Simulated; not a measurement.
Level of theory: DFT PBE, scalar-relativistic, plane waves, PAW. Settings: cutoff 420 eV, Γ-centred meshes spaced at most about 0.3 Å⁻¹, and about 0.25 Å⁻¹ or finer for metals (2π included), Gaussian smearing. No spin polarisation.

All energies are static (0 K, no zero-point motion).

Compare these two cells of Mg₂Cl₃, each relaxed at this level.

A. Space group R-3m (No. 166), trigonal, a = 9.716 Å, c = 8.445 Å. Mg on a site of symmetry 2/m has 6 Cl at 2.58–2.66 Å; around Mg on a site of symmetry -3m lie 6 Cl at 3.38 Å and 6 Cl at 3.76 Å; Cl has 3 Mg at 2.58–2.66 Å, 5 Cl at 3.26–3.44 Å, 1 Mg at 3.38 Å and 1 Mg at 3.76 Å.

B. Space group P-3m1 (No. 164), trigonal, a = 3.944 Å, c = 9.769 Å. Around Mg lie 3 Cl at 2.58 Å and 3 Cl at 2.84 Å; Cl on a site of symmetry -3m is surrounded by 6 Mg at 2.84 Å; Cl on a site of symmetry 3m has 3 Mg at 2.58 Å.

Problem. Which form is favoured at zero pressure, and by what margin per atom?

Solution. A is lower, by 67 meV/atom. A has space group R-3m (No. 166), 23.0 Å³/atom and a gap of 0.48 eV on its mesh; B has space group P-3m1 (No. 164), 26.3 Å³/atom and no gap. Counting Cl atoms around Mg (those within 1.25 times the shortest such distance or 1.15 times the sum of covalent radii; a plus sign parts nearer from farther groups; the shortest distance is added where it is long for a bond; a slash parts the counts of unlike sites), A has Mg 6/6+6 from 3.4 Å and B has Mg 3+3. Both come from invented guesses.

No dispersion correction is applied, so the spacing and binding between layers, chains or molecules are poorly described (P-3m1), and this can change margins and order among such cells. Kohn–Sham gaps at this level usually fall short of measured ones. In P-3m1 an odd number of electrons in the primitive cell allows no gap without spin; a larger cell or a magnetic state could open one. A magnetic state wasn't ruled out in cells without spin, among them P-3m1. Cells relaxed within their symmetry can be saddle points.
